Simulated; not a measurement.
## Ionic part of the dielectric constant of LiBeH₃ at -0.5 GPa, mode by mode

These are results of DFT PBE+D3(BJ), scalar-relativistic, plane waves, PAW, not measurements. Settings: 420 eV plane-wave cutoff, Γ-centred 10×10×10 mesh, fixed occupations. No spin polarisation. Phonons by linear response, acoustic sum rule imposed.

Symmetry: Pm-3m, No. 221, cubic system. The conventional cell has a = 3.113 Å, b = 3.113 Å, c = 3.113 Å, α = 90.00°, β = 90.00°, γ = 90.00°. Li (site symmetry m-3m) is surrounded by 12 H at 2.20 Å. Around Be (site symmetry m-3m) lie 6 H at 1.56 Å. Around H (site symmetry 4/mmm) lie 2 Be at 1.56 Å.

The cell is the ideal cubic perovskite prototype; whether it is the stable structure of this composition wasn't checked. The run warned that the force constants aren't converged on this k mesh, so the frequencies and all that is formed from them are rough.

The primitive cell has V = 30.16 Å³ and ε∞,yy = 6.075. Each polar mode adds Δε = (4.92064×10⁷/V)·S/ν² along y, with S its oscillator strength in e²/amu, ν in cm⁻¹ and V in Å³.

Question: From these modes, find each Δε and ε0,yy.
```json
{"ν (cm⁻¹)": "154.2", "S_yy (e²/amu)": "0.6207"}
{"ν (cm⁻¹)": "583.6", "S_yy (e²/amu)": "3.125"}
{"ν (cm⁻¹)": "1489.1", "S_yy (e²/amu)": "1.671"}
```

Answer:
```csv
ν (cm⁻¹),Δε
154.2,42.60
583.6,14.97
1489.1,1.23
```

The sum is 58.796, so ε0,yy = 64.87; the run's tensor has 64.87.

Question: Where do the longitudinal modes lie for a wave vector along y?

Answer: At 251, 1016, 1715 cm⁻¹. The Lyddane–Sachs–Teller product Π(ν_LO/ν_TO)² = 10.68 matches ε0/ε∞ = 10.68.

Cost: 1 run of about 1.3 core-minutes, on AMD EPYC (Zen 3) (shared hosts).